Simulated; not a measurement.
The calculation used DFT PBE, scalar-relativistic, plane waves, PAW. Settings: cutoff 420 eV, Γ-centred meshes spaced at most about 0.3 Å⁻¹, and about 0.25 Å⁻¹ or finer for metals (2π included), Gaussian smearing. No spin polarisation.

All energies are static (0 K, no zero-point motion).

Compare these two cells of Ta2PbO3, each relaxed at this level.

A.

```xyz
12
Lattice="2.6056 -4.6733 0.0000 2.6056 4.6733 0.0000 -1.8265 0.0000 7.2439" Properties=species:S:1:pos:R:3 pbc="T T T"
Ta   -0.9133    0.0000    3.6219
Ta    1.6924    1.3419    3.6219
Ta    1.6924   -1.3419    3.6219
Ta    2.6056    0.0000    0.0000
Pb    2.6056   -3.1100    0.0000
Pb    2.6056    3.1100    0.0000
O     2.5277    3.0396    2.5711
O     0.8571    3.0396    4.6728
O     0.8571   -3.0396    4.6728
O     2.5277   -3.0396    2.5711
O     2.5940    0.0000    2.1034
O     0.7908    0.0000    5.1405
```

B.

```xyz
12
Lattice="3.8041 0.0000 0.0000 0.0000 8.3528 0.0000 -1.4158 0.0000 5.5368" Properties=species:S:1:pos:R:3 pbc="T T T"
Ta    0.9732    6.9673    4.5074
Ta   -0.2231    6.9673    1.7405
Ta    0.9732    1.3855    4.5074
Ta   -0.2231    1.3854    1.7405
Pb    3.3211    4.1764    0.1979
Pb    1.1173    4.1764    2.7728
O    -0.9160    6.7489    3.6899
O     1.6764    6.7813    0.9130
O    -0.9160    1.6038    3.6899
O     1.6764    1.5715    0.9130
O     0.9259    0.0000    2.8888
O     3.5353    0.0000    0.1151
```

**Question.** Which would you expect to be lower, and how large is the difference?

**Answer.** B is lower, by 80 meV/atom. A has space group C2/m (No. 12), 14.7 Å³/atom and no gap on its mesh; B has space group Pm (No. 6), 14.7 Å³/atom and no gap. Counting O atoms around Pb and Ta (those within 1.25 times the shortest such distance or 1.15 times the sum of covalent radii; the shortest distance is added where it is long for a bond; a slash parts the counts of unlike sites), A has Ta 2/6, Pb 2 from 2.6 Å and B has Ta 5, Pb 6 from 3.2 Å. In A, Ta on a site of symmetry 2/m is surrounded by 4 O at 2.11 Å, 2 O at 2.28 Å and 4 Ta at 2.93 Å; around Pb lie 2 O at 2.57 Å, 3 Pb at 3.03–3.13 Å and 3 Ta at 3.04–3.11 Å; O on a site of symmetry 1 has 3 Ta at 2.08–2.16 Å and 1 Pb at 2.57 Å; 3 more sites not described. In B, Ta on its first site has 5 O at 2.07–2.13 Å, 1 Ta at 2.77 Å, 2 Ta at 3.01–3.02 Å, 2 Pb at 3.19–3.29 Å and 1 O at 3.21 Å; around Pb on its first site lie 2 Pb at 3.03–3.06 Å, 2 O at 3.16 Å, 4 Ta at 3.19–3.20 Å, 1 Pb at 3.39 Å and 4 O at 3.43–3.46 Å; O on a site of symmetry 1 is surrounded by 3 Ta at 2.07–2.09 Å, 3 O at 2.57–2.66 Å, 2 O at 3.00–3.03 Å, 1 O at 3.21 Å and 3 Pb at 3.25–3.43 Å; 5 more sites not described. Origin: A, invented; B, invented, then shaken at random and relaxed again.

These runs have no spin–orbit coupling, which can matter for Pb and Ta. Cells relaxed within their symmetry can be saddle points.
